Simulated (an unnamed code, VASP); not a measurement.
# Cross-check of SiC between VASP and the unnamed code

One calculation is typed for both programs; each brings its own data sets and cutoff. How far apart do they land? The cell is generated by rule, not measured, and may not be a known phase. The cell is taken from a series of VASP runs on this material, whose earlier steps may have relaxed, scaled or displaced it; both programs get it as it stands.

Method: plane waves, with VASP 6.6.1 beside it; single point at PBE and band structure at PBE, in the unnamed code.

## (1) Starting point

It takes space group Imm2 (No. 44, orthorhombic). Conventional cell: a = 3.080 Å, b = 3.159 Å, c = 4.467 Å, α = 90.00°, β = 90.00°, γ = 90.00°. Nearest to Si lie 4 C at 1.91 to 1.93 Å. Nearest to C lie 4 Si at 1.91 to 1.93 Å. Farther neighbours are not listed.

## (2) VASP: single point, PBE

With cell and atoms fixed, the geometry can't cause a difference; cores, projectors, grids and the points listed under the comparison can.

Lines of VASP's logs that name or quote its potential files are left out.

INCAR reads:

```
SYSTEM = SiC
PREC = Normal
ENCUT = 440
EDIFF = 1E-06
NELM = 120
ISMEAR = 0
SIGMA = 0.03
LREAL = .FALSE.
ALGO = Normal
GGA = PE
NBANDS = 14
LORBIT = 11
LWAVE = .FALSE.
LCHARG = .FALSE.
KPAR = 4
```

POSCAR reads:

```
SiC
1.0
    3.1586725952      0.0000000000      0.0000000000
    0.0000000000      4.4670376232      0.0000000000
    0.0000000000      0.0000000000      3.0801860909
Si C
2 2
Direct
    0.0000000000      0.0008991187      0.0000000000
    0.5000000000      0.5008991187      0.5000000000
    0.0000000000      0.7491008813      0.5000000000
    0.5000000000      0.2491008813      0.0000000000
```

KPOINTS reads:

```
Automatic mesh
0
Gamma
14 10 14
0 0 0
```

The projector-augmented-wave data sets are Si and C (PBE family, release 64).

Launch:

```bash
> mpirun -np 4 vasp_std
```

Numbers of over 12 decimals in the logs are rounded to 6 here.

The log of the run:

```text
[banner, memory and clock lines left out]
running    4 mpi-ranks, on    1 nodes
 distrk:  each k-point on    1 cores,    4 groups
 distr:  one band on    1 cores,    1 groups

 POSCAR found type information on POSCAR SiC
 POSCAR found :  2 types and       4 ions
 LDA part: xc-table for (Slater+PW92), standard interpolation
 POSCAR, INCAR and KPOINTS ok, starting setup
 FFT: planning ... GRIDC
 FFT: planning ... GRID_SOFT
 FFT: planning ... GRID
 WAVECAR not read
 entering main loop
       N       E                     dE             d eps       ncg     rms          rms(c)
DAV:   1     0.240526591376E+02    0.24053E+02   -0.64741E+03 10776   0.863E+02
DAV:   2    -0.308476496334E+02   -0.54900E+02   -0.50144E+02 15010   0.158E+02
DAV:   3    -0.334891443263E+02   -0.26415E+01   -0.26285E+01 14658   0.329E+01
DAV:   4    -0.335149342470E+02   -0.25790E-01   -0.25783E-01 12192   0.386E+00
DAV:   5    -0.335153062045E+02   -0.37196E-03   -0.37187E-03 14694   0.432E-01    0.118E+01
DAV:   6    -0.301380299233E+02    0.33773E+01   -0.84536E+00 13740   0.173E+01    0.525E+00
DAV:   7    -0.300889400387E+02    0.49090E-01   -0.92633E-01 13950   0.584E+00    0.239E+00
DAV:   8    -0.300738949361E+02    0.15045E-01   -0.47254E-02 12498   0.147E+00    0.539E-01
DAV:   9    -0.300726421583E+02    0.12528E-02   -0.72901E-03 14178   0.586E-01    0.131E-01
DAV:  10    -0.300729009966E+02   -0.25884E-03   -0.89076E-04 13590   0.192E-01    0.592E-02
DAV:  11    -0.300729210406E+02   -0.20044E-04   -0.11779E-04 13704   0.785E-02    0.143E-02
DAV:  12    -0.300729220577E+02   -0.10171E-05   -0.55790E-06 12792   0.170E-02    0.436E-03
DAV:  13    -0.300729224779E+02   -0.42019E-06   -0.31046E-07  8460   0.420E-03
   1 F= -.30072922E+02 E0= -.30072922E+02  d E =-.116445E-12
```

Parts of OUTCAR (step 2):

```text
ion  position               nearest neighbor table
   1  0.000  0.001  0.000-   3 1.91   3 1.91   4 1.93   4 1.93   2 3.14   2 3.14   2 3.14   2 3.14
                             2 3.14   2 3.14   2 3.14   2 3.14
   2  0.500  0.501  0.500-   4 1.91   4 1.91   3 1.93   3 1.93   1 3.14   1 3.14   1 3.14   1 3.14
                             1 3.14   1 3.14   1 3.14   1 3.14
   3  0.000  0.749  0.500-   1 1.91   1 1.91   2 1.93   2 1.93
   4  0.500  0.249  0.000-   2 1.91   2 1.91   1 1.93   1 1.93

  LATTYP: Found a simple orthorhombic cell.
 ALAT       =     3.0801860909
 B/A-ratio  =     1.0254810917
 C/A-ratio  =     1.4502492679

 Subroutine GETGRP returns: Found  4 space group operations
 (whereof  4 operations were pure point group operations)

The static configuration has the point symmetry C_2v.

 Found    384 irreducible k-points:

   k-points           NKPTS =    384   k-points in BZ     NKDIM =    384   number of bands    NBANDS=     14

   dimension x,y,z NGX =    16 NGY =   24 NGZ =   16
   dimension x,y,z NGXF=    32 NGYF=   48 NGZF=   32

   ENCUT  =  440.0 eV  32.34 Ry    5.69 a.u.   5.40  7.64  5.27*2*pi/ulx,y,z

   NELECT =      16.0000    total number of electrons

 k-points in reciprocal lattice and weights: Automatic mesh
   0.00000000  0.00000000  0.00000000       0.001
   0.07142857  0.00000000  0.00000000       0.001
   0.14285714  0.00000000  0.00000000       0.001
   0.21428571  0.00000000  0.00000000       0.001
   0.28571429  0.00000000  0.00000000       0.001
   0.35714286  0.00000000  0.00000000       0.001
   0.42857143  0.00000000  0.00000000       0.001
   0.50000000  0.00000000  0.00000000       0.001
   0.00000000  0.10000000  0.00000000       0.001
[...]
0.42857143  0.50000000  0.50000000       0.001
   0.50000000  0.50000000  0.50000000       0.001

 average (electrostatic) potential at core
       1 -81.0412       2 -81.0412       3 -45.4781       4 -45.4781

 E-fermi :   7.8363

 k-point     1 :       0.0000    0.0000    0.0000
  band No.  band energies     occupation
    ...
      4       4.3590      2.00000
      5       4.7750      2.00000
      6       7.4916      2.00000
      7       7.5058      2.00000
      8       7.7080      2.00000
      9       9.0121      0.00000
     10      11.9013      0.00000
     11      13.1236      0.00000
     12      14.2725      0.00000
     13      14.6743      0.00000
    ...

 k-point     2 :       0.0714    0.0000    0.0000
  band No.  band energies     occupation
    ...
      4       3.9874      2.00000
      5       4.8212      2.00000
      6       7.1533      2.00000
      7       7.3674      2.00000
      8       7.7000      2.00000
      9       9.3497      0.00000
     10      12.1540      0.00000
     11      13.3932      0.00000
     12      14.2619      0.00000
     13      14.7932      0.00000
    ...

 k-point     3 :       0.1429    0.0000    0.0000
  band No.  band energies     occupation
    ...
      4       3.1994      2.00000
      5       4.9579      2.00000
      6       6.3400      2.00000
      7       6.9665      2.00000
      8       7.6715      2.00000
      9      10.0090      0.00000
     10      12.9508      0.00000
     11      13.9139      0.00000
     12      14.2807      0.00000
     13      14.9501      0.00000
    ...

  Total       -3.1579277     -2.5160506     -0.0253731      0.0000000      0.0000000      0.0000000
  in kB     -116.4157092    -92.7531741     -0.9353703      0.0000000      0.0000000      0.0000000
  external PRESSURE =     -70.0347512 kB  Pullay stress =       0.0000000 kB

  energy-cutoff  :      440.00
  volume of cell :       43.46
      direct lattice vectors                 reciprocal lattice vectors
     3.158672595  0.000000000  0.000000000     0.316588684  0.000000000  0.000000000
     0.000000000  4.467037623  0.000000000     0.000000000  0.223862005  0.000000000
     0.000000000  0.000000000  3.080186091     0.000000000  0.000000000  0.324655709

 POSITION                                       TOTAL-FORCE (eV/Angst)
 -----------------------------------------------------------------------------------
      0.00000      0.00402      0.00000        -0.000000      0.008504     -0.000000
      1.57934      2.23754      1.54009        -0.000000      0.008504     -0.000000
      0.00000      3.34626      1.54009        -0.000000     -0.008504      0.000000
      1.57934      1.11274      0.00000         0.000000     -0.008504      0.000000
 -----------------------------------------------------------------------------------
    total drift:                                0.000000     -0.000527     -0.000000

  FREE ENERGIE OF THE ION-ELECTRON SYSTEM (eV)
  ---------------------------------------------------
  free  energy   TOTEN  =       -30.0729224779 eV

  energy  without entropy=      -30.0729224779  energy(sigma->0) =      -30.07292248

 total charge
# of ion       s       p       d       tot
------------------------------------------
    1        0.704   0.936   0.000   1.640
    2        0.704   0.936   0.000   1.640
    3        0.835   1.664   0.000   2.499
    4        0.835   1.664   0.000   2.499
--------------------------------------------------
tot          3.078   5.199   0.000   8.277

[... 3 further parts left out ...]
```

The run ends at a pressure of -7.00 GPa, with forces up to 0.0085 eV/Å.

## (3) the unnamed code: single point, PBE

The unnamed code runs on its default PAW (the set named soft_2) files.

The same cell, functional, mesh and smearing now go to the unnamed code, which takes its cutoff from its data sets.

input.yaml reads:

```yaml
crystal:
  lattice:
    - [3.1586725952, 0.0, 0.0]
    - [0.0, 4.4670376232, 0.0]
    - [0.0, 0.0, 3.0801860909]
  atoms:
    - { symbol: Si, position: [0.0, 0.0008991187, 0.0] }
    - { symbol: Si, position: [0.5, 0.5008991187, 0.5] }
    - { symbol: C, position: [0.0, 0.7491008813, 0.5] }
    - { symbol: C, position: [0.5, 0.2491008813, 0.0] }
hamiltonian:
  xc: pbe
  pseudopotentials: { kind: paw }
kpoints:
  mp_grid: { grid: [14, 10, 14] }
scf:
  occupations: { method: gaussian, width: 0.03 }
  n_extra_bands: 5
output:
  forces: true
  stress: true
  eigenvalues: true
```

Launch:

```bash
> dft run input.yaml --threads 8 --pin off --max-ram 18432MiB --backend cpu --events-out ev --progress --plain --runs-dir out
```

The log of the run:

```text
scf.n_extra_bands = 5 over 8 filled bands (N_el = 16.0): the run solves 13 bands
Engine: dft, aarch64-unknown-linux-gnu
Pseudopotentials: kind: paw
Pseudopotential: Si, paw, valence charge 4, recommended cutoff 420 eV (normal), Si.paw
Pseudopotential: C, paw, valence charge 4, recommended cutoff 420 eV (normal), C.paw
Functional definition: PBE
  parameter kappa = 0.804
  parameter beta = 0.066725
  exchange = pbe_x(kappa = kappa, mu = beta*pi^2/3)
  correlation = pbe_c(beta = beta)
Crystal: 4 atoms, lattice volume = 43.461 Å³
Basis set: ecut = 420 eV, 851 PW (Γ), exchange–correlation on 48×60×48 points (8 copies of the dense FFT grid, shifted against one another)
Bands: 13, of which v1, the nominal top of the filled ones, is band 8 counted from 1 (7 counted from 0)
Symmetry: 8 space group operations
Space group: Imm2 (ITA 44), of the structure as read, at distance tolerance 3.5e-5 Å
k-points: 384 of 1960 (time reversal used)
Non-local potential: Si, projectors of the file, l = 0: 2, l = 1: 2, l = 2: 2
Non-local potential: C, projectors of the file, l = 0: 2, l = 1: 2, l = 2: 1
PAW form: soft (Blöchl's): semilocal exchange-correlation on the pseudo side does not see the compensation charge
PAW one-centre angular grid: Si, 110 points (default); XC on 64 Gauss nodes
PAW one-centre angular grid: C, 110 points (default); XC on 64 Gauss nodes
Initial density: superposition of atomic densities (neutral atoms: chi_scale 0, normalization atom), corrected by the library's trained network
Initial wavefunctions: pseudopotential atomic-orbital guess
Functional: x = pbe(κ = 0.804, μ = 0.219515), c = pbe(β = 0.066725)
SCF iter   1: F=—  HF=-1774.265835 eV  |F-HF|=—  |Δ(HF+E_count)|=         —  Δρ=2.69e-3  dr2=3.56e-3  ethr=1.77e-3  ⟨swp⟩=5.8  Hψ=33114  notcnv=0
preconditioner: auto → none  [insulator: Δε(μ)=1.198 eV  Ē_g=12.166 eV  σ=0.030 eV  W_gap=1.00  n_scr=6 (ndim 8)  ℏωp=22.5 eV  f_vac=0.000  D(μ)=0.00/eV (n_scr^D=0)  ε∞_Penn≈4.4]
SCF iter   2: F=—  HF=-1774.265608 eV  |F-HF|=—  |Δ(HF+E_count)|=   2.27e-4  Δρ=9.95e-4  dr2=3.16e-4  ethr=2.22e-5  ⟨swp⟩=2.5  Hψ=11827  notcnv=0  defer=176
SCF iter   3: F=—  HF=-1774.265591 eV  |F-HF|=—  |Δ(HF+E_count)|=   1.73e-5  Δρ=3.77e-4  dr2=1.92e-5  ethr=1.98e-6  ⟨swp⟩=2.0  Hψ=7017  notcnv=0  defer=176
SCF iter   4: F=—  HF=-1774.265658 eV  |F-HF|=—  |Δ(HF+E_count)|=   6.65e-5  Δρ=4.33e-5  dr2=7.01e-7  ethr=1.20e-7  ⟨swp⟩=2.0  Hψ=7440  notcnv=0  defer=176
iter 5 did not close the SCF: its close was put off for the readings that it lacked (scf_convergence_deferred on its scf_iter line)
SCF iter   5: F=-1774.265658 eV  HF=-1774.265658 eV  |F-HF|=8.24e-9  |Δ(HF+E_count)|=   3.48e-7  Δρ=4.32e-6  dr2=4.10e-9  ethr=4.38e-9  ⟨swp⟩=2.0  Hψ=7515  notcnv=0  defer=176
SCF iter   6: F=-1774.265658 eV  HF=-1774.265658 eV  |F-HF|=1.96e-10  |Δ(HF+E_count)|=   9.68e-9  Δρ=5.65e-7  dr2=6.70e-11  ethr=2.56e-11  ⟨swp⟩=5.0  Hψ=22666  notcnv=0
SCF 1 converged in 6 iterations: F = -1774.265658 eV  dr2 = 6.70e-11
  greatest PAW one-centre occupation: 0.640 electrons in one spin orbital (limit 2), on the C atom at site 3 (counted from 0), in its partial waves of l = 0
SCF converged after 6 iterations
Free energy (F): -1774.265658 eV
Harris-Foulkes:  -1774.265658 eV  (|F-HF|=1.96e-10)
Internal energy: -1774.265658 eV  (E = F + TS)
E sigma→0 (E₀):  -1774.265658 eV
Fermi energy:    9.626415 eV
--- Per-component energies (eV) ---
  E_band       = 49.734218
  E_kinetic    = 266.249790
  E_local      = -214.813049  (includes V_loc(G=0)·N_el)
  E_nonlocal   = 102.542869
  E_hartree    = 65.098079
  E_xc         = -209.278900
  E_vxc        = -216.487443  (∫ρ·V_xc dr)
  E_paw        = -1223.727958  (= ΣΔE_a)
  E_vpaw       = -17.954113  (= ΣTr[D̂ρ^β])
  E_aug_tail   = 0.000024  (compensation charges beyond the density's cutoff)
  E_ewald      = -560.336513
  E_smearing   = -0.000000  (= −TS)
  E_closure    = 0.000000  (closes the sum)
  Σ components = -1774.265658   (vs F -1774.265658, Δ=0.00e0)
--- Forces (eV/Å), atoms counted from 1 ---
  atom   1  Si    -0.00000000     0.00853569    -0.00000000
  atom   2  Si    -0.00000000     0.00853569    -0.00000000
  atom   3  C     -0.00000000    -0.00853853     0.00000000
  atom   4  C      0.00000000    -0.00853853     0.00000000
  max |Σ_I F_I| component: 5.69e-6 eV/Å
--- Stress (GPa, compression-positive) ---
      -11.336965      -0.000000       0.000000
        0.000000      -8.968904       0.000000
        0.000000       0.000000       0.175453
  P = ⅓ Tr σ = -6.7101 GPa (-67.101 kbar)
--- Band table (eV; the first three rows and the last of 384) ---
  k-point 0: bands = [... 4 lower, 6.0808, 8.8005, 8.8132, 9.0131, 10.3213, 13.2107, 14.4166, 15.5824, ... 1 higher]
  k-point 1: bands = [... 4 lower, 5.7173, 8.6703, 8.6960, 8.7973, 10.5781, 13.5798, 14.5333, 15.6279, ... 1 higher]
  k-point 2: bands = [... 4 lower, 5.8675, 7.8428, 8.3352, 8.7788, 11.0624, 14.6179, 14.7734, 15.7603, ... 1 higher]
  k-point 383: bands = [... 4 lower, 4.1242, 4.1242, 4.3792, 4.3792, 13.9050, 13.9050, 17.6959, 17.6959, ... 1 higher]
```

The job ended after 4.9 s (8 threads of Arm Neoverse N1, shared host; peak memory 0.56 GiB).

The column dr2 measures how far the density is from self-consistency, as an energy; F and HF (Harris–Foulkes) agree once it is small.

The run ends at a pressure of -6.71 GPa, with forces up to 0.0085 eV/Å.

## (4) Comparison

Known differences besides the potentials themselves: the cutoff is 420 eV in the unnamed code and 440 eV in VASP (PREC = Normal); VASP leaves aspherical gradient terms in its spheres out (LASPH is not set), the unnamed code keeps them. Total energies have different zeros and are not compared.

Compared:

```csv
quantity,unnamed code,VASP,difference
pressure (GPa),-6.71,-7.00,+0.29
pressure without the unnamed code's Pulay correction (GPa),-6.99,-7.00,+0.02
gap on the k mesh (eV),1.227,1.223,+0.004
```

A gap on the mesh is an upper bound, since the band edges may lie between its points. The unnamed code's pressure holds a Pulay correction of 0.28 GPa; VASP's holds none.

[end of part 1 of 2]

[Lines on the potential files, build, host, timing and source positions are cut from VASP's logs without a mark.]

[Logs are printed without paths, hosts, clocks, repeated set-up lines and the standing remarks that a program may print on its own settings, such as how far it seeks lower states.]

[Hosts, paths, dates, database ids (printed as entryN), source tags and the programs' standing remarks are cut or masked in the printed files.]
